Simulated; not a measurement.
**Quadrupolar parameters in Sn2S3**

The cell is a structure deposited in the COD whose atoms were relaxed with PBE, the cell held.

Space group Pnma (No. 62); a = 8.8640, b = 3.7470, c = 14.0200 Å.

| site | Wyckoff | site symmetry | x | y | z |
| --- | --- | --- | --- | --- | --- |
| Sn1 | 4c | .m. | 0.1663 | 0.2500 | 0.9478 |
| Sn5 | 4c | .m. | 0.4902 | 0.7500 | 0.8303 |
| S9 | 4c | .m. | 0.2891 | 0.2500 | 0.7857 |
| S13 | 4c | .m. | 0.9806 | 0.7500 | 0.8919 |
| S17 | 4c | .m. | 0.3426 | 0.7500 | 0.0059 |

One atom of each set is listed.

Computed with an electronic-structure code: DFT, PBEsol, plane waves and PAW, scalar-relativistic, 420 eV cutoff, Γ-centred 4×9×3 k-points, Fermi–Dirac smearing 0.02 eV.

C_Q = eQV_zz/h, which is 24.18 MHz for Q = 1 b and V_zz = 10²¹ V/m²; η = (V_xx − V_yy)/V_zz.

³³S: I = 3/2, Q = -69.40 mb. Quadrupole moments are those of Pyykkö's year-2017 table.

Problem. What field gradients does the calculation give at each kind of site?

Solution. 

```
site  atoms                                  first shell  V_xx, V_yy, V_zz (10²¹ V/m²)     η  C_Q (MHz)
 Sn1      4                           6 S at 2.52–2.61 Å             0.36, 2.38, -2.74  0.74          –
 Sn5      4  3 S at 2.66–2.79 Å; also 3 S at 3.12–3.31 Å           1.53, 10.30, -11.83  0.74          –
  S9      4                          3 Sn at 2.52–2.66 Å            -2.42, -2.76, 5.18  0.07      -8.70
 S13      4                          4 Sn at 2.60–3.12 Å             1.27, 2.45, -3.72  0.32       6.25
 S17      4     3 Sn at 2.57–2.79 Å; also 2 Sn at 3.31 Å             0.25, 5.24, -5.49  0.91       9.21
```

At Sn5 V_zz stands upright on the plane through its three neighbours (within 10°).

Sn has no stable isotope with a ground-state quadrupole moment in the table, so no C_Q is given.

Without spin–orbit coupling (the program notes it for Sn) the gradients can shift by some per cent, and by up to a factor of two, as the program warns.

Hardware: 4 threads of Arm Neoverse V1 (aarch64; 8 cores open to the job, memory cap 8.0 GiB, no GPU), a shared host with a load of 0.7 a core. Wall time 43 s, CPU time 2.8 min, peak memory 2 GiB.
